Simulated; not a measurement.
## What DFT gives for Ag₂Sn

```
CELL_PARAMETERS angstrom
-0.00297 3.11601 3.11765
3.10661 0.00170 3.11298
3.10137 3.10611 0.00693
ATOMIC_POSITIONS crystal
Sn 0.95356 0.98500 0.00201
Ag 0.58440 0.50344 0.48531
Ag 0.24279 0.30423 0.25142
```

The numbers come from plane-wave PAW DFT: PBE, no spin polarisation, 420 eV, 5×5×5 (shifted by 0.5, 0, 0.5 steps) k points, gaussian occupations (width 0.1113 eV). Nothing was relaxed.

- Forces: The largest is on Ag2: 3.98 eV/Å, components (1.79, -2.30, -2.72). It makes 172° with the line to a nearest neighbour, Ag3 at 2.37 Å, pointing away from it.
- Electronic structure: It is a metal, with about 1.3 states/eV a cell as the mean within 0.25 eV of the Fermi level, mostly Sn p (63 %) and Ag d (13 %).
- Stress: The pressure is 22.1 GPa (compression positive), so with the atoms held at these fractions the cell would first expand; the forces are large, so a full relaxation may end otherwise. The principal stresses 4.9, 22.8, 38.5 GPa differ, so its shape would change too.
- Formation energy: 0.53 eV an atom against the elements' usual phases (free molecules for gases, crystals otherwise, with no correction for O₂ or N₂), so at this geometry it isn't bound against them. Relaxing would lower it.
- Contacts: Ag–Ag at 2.37 Å: least valence density 0.58 e/Å³ and ELF 0.19 there. Sn–Ag at 2.47 Å: least valence density 0.51 e/Å³ and ELF 0.32 there. Both are smooth PAW fields, read partly inside the augmentation spheres.
- Charges: Bader charges in e: Ag -0.35 to -0.15, Sn +0.50. In the mean Sn gives up most and Ag takes most.

Origin: a cell with some sites substituted, so it need not be a known compound. Caveats: the k mesh is coarse if the cell is a metal; atoms or cell far from equilibrium.

Cost: the run behind this (3 atoms in its input) took 20 s of wall time on 2 threads (processor not recorded). The program was a development build.
